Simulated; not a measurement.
# Structure optimisation: chromium, dhcp

All numbers below come from an electronic-structure code, DFT, RPBE, plane waves (420 eV) with PAW, scalar-relativistic. (PAW data from PBE, frozen cores regenerated.)

k-point mesh 14×14×4, Fermi-Dirac smearing 0.05 eV, starting moments 1.50 ×2, -1.50 ×2 μB. Cell and atoms relax.

Starting structure:

```cif
data_structure
_symmetry_space_group_name_H-M 'P 1'
_symmetry_Int_Tables_number 1
_cell_length_a 2.5693
_cell_length_b 2.5693
_cell_length_c 8.3912
_cell_angle_alpha 90.000
_cell_angle_beta 90.000
_cell_angle_gamma 120.000
_cell_volume 47.97
loop_
_atom_site_label
_atom_site_type_symbol
_atom_site_fract_x
_atom_site_fract_y
_atom_site_fract_z
_atom_site_occupancy
Cr1 Cr 0.00000 0.00000 0.00000 1
Cr2 Cr 0.00000 0.00000 0.50000 1
Cr3 Cr 0.33333 0.66667 0.25000 1
Cr4 Cr 0.66667 0.33333 0.75000 1
```

Q: The pressure at the start is 2.7 GPa. By how much does the volume change?

A: From 11.99 to 12.15 Å³ per atom, 1.4 %. The final cell has a = 2.514 Å, c = 8.879 Å (c/a = 3.531).

Q: How much energy does the relaxation gain?

A: 25.9 meV per atom.

Q: Which magnetic state does it end in?

A: non-magnetic.

The RPBE relaxation behind this (4 atoms in its input) took 1.8 min of wall time on 2 threads of Arm Neoverse V2. The host was shared, and the program was a development build.
